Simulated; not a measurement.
TiSe₂: from a first guess to the relaxed fluorite type

First guess:

```xyz
3
Lattice="0.0000 2.9204 2.9204 2.9204 0.0000 2.9204 2.9204 2.9204 0.0000" Properties=species:S:1:pos:R:3 pbc="T T T"
Ti    0.0000    0.0000    0.0000
Se    1.4602    1.4602    1.4602
Se    4.3806    4.3806    4.3806
```

The calculation used DFT, PBE, PAW with the program's default frozen-core files, scalar-relativistic.

Cell and atoms relax within the symmetry of the start on a 11×11×11 k mesh with 0.03 eV Fermi–Dirac smearing.

The start is built from a prototype, known or not as a phase of this compound; the cutoff is 420 eV.

(1) What is the pressure of the first guess?

(2) What does it relax to?

(3) How much energy does the relaxation release?

Results:

(1) 33.6 GPa.

(2) a = 6.342 Å, b = 6.342 Å, c = 6.342 Å, α = 90.00°, β = 90.00°, γ = 90.00° (conventional cell), 21.26 Å³ per atom:
Space group Fm-3m (No. 225). a = 6.342 Å, b = 6.342 Å, c = 6.342 Å, α = 90.00°, β = 90.00°, γ = 90.00°
| atom | site | symmetry | x | y | z |
| --- | --- | --- | --- | --- | --- |
| Ti | 4a | m-3m | 0.0000 | 0.0000 | 0.0000 |
| Se | 8c | -43m | 0.2500 | 0.7500 | 0.7500 |

(3) 397 meV/atom.

The run behind this (3 atoms in its input) needed 27 s of wall time on one thread of Arm Neoverse V2. The command was `dft run input.yaml --threads 1 --pin off --max-ram 3072MiB --backend cpu --events-out ev --progress --plain --runs-dir out`. The host was shared, so the time is rough. The program was a development build.
